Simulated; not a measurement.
This LiNiF₄ structure is the end of a relaxation. The cell was found from a structure generator's guess, not taken from experiment.

The calculation used DFT PBE, scalar-relativistic, plane waves, PAW. Cutoff 420 eV, Γ-centred mesh, Gaussian smearing, collinear spin.

```cif
data_structure
_symmetry_space_group_name_H-M 'P 1'
_symmetry_Int_Tables_number 1
_cell_length_a 5.0736
_cell_length_b 5.0736
_cell_length_c 5.0736
_cell_angle_alpha 60.000
_cell_angle_beta 60.000
_cell_angle_gamma 60.000
_cell_volume 92.35
loop_
_atom_site_label
_atom_site_type_symbol
_atom_site_fract_x
_atom_site_fract_y
_atom_site_fract_z
_atom_site_occupancy
Li1 Li 0.75000 0.75000 0.75000 1
Ni1 Ni 0.25000 0.25000 0.25000 1
F1 F 0.34372 0.88543 0.88543 1
F2 F 0.88543 0.34372 0.88543 1
F3 F 0.88543 0.88543 0.34372 1
F4 F 0.88543 0.88543 0.88543 1
```

The zero of energy is the elements' standard structures at the same level (F₂ as a molecule); no fitted shifts are applied.

(1) What space group does it have?

(2) What is its formation energy per atom?

(3) Is it a metal?

(4) Which magnetic moments does it keep?

Results:

(1) F-43m (No. 216). Conventional cell: a = 7.175 Å. Li has 4 F at 1.68 Å; around Ni lie 12 F at 2.95 Å (long against covalent radii, as for large ions); F is surrounded by 1 Li at 1.68 Å, 3 F at 2.33 Å, 3 F at 2.75 Å and 3 Ni at 2.95 Å.

(2) −0.62 eV/atom.

(3) Yes, bands cross the Fermi level on the 10×10×10 mesh.

(4) 0.50 μB per atom net, the space between the atoms included; by site: Ni 1.5; F 0.3 (×4) μB.

The last run used collinear spin, a 10×10×10 mesh for its 6-atom cell and Gaussian smearing of 0.10 eV. No dispersion correction is applied, so the spacing and binding between layers, chains or molecules are poorly described. In such compounds of Ni a zero gap at this level may well be an artefact, since no Hubbard U is applied. The magnetic state reached may not be the lowest. A structure relaxed within its symmetry needn't be a true minimum. Another cell of LiNiF4 relaxed alike, in P6/mmm, lies 0.31 eV/atom lower, so this cell isn't the stable form at this level.

Wall time of the runs with 6 atoms in the input, where recorded: PBE single point, 19 s; PBE cell relaxation (3 runs), 1.8 to 7.5 min each. They ran on one thread of Arm Neoverse N1. Launch command: `dft run input.yaml --threads 1 --pin off --max-ram 2560MiB --backend cpu --events-out ev --progress --plain --runs-dir out`. Each time covers all that its run computed. The hosts were shared with other jobs. The program was a development build.
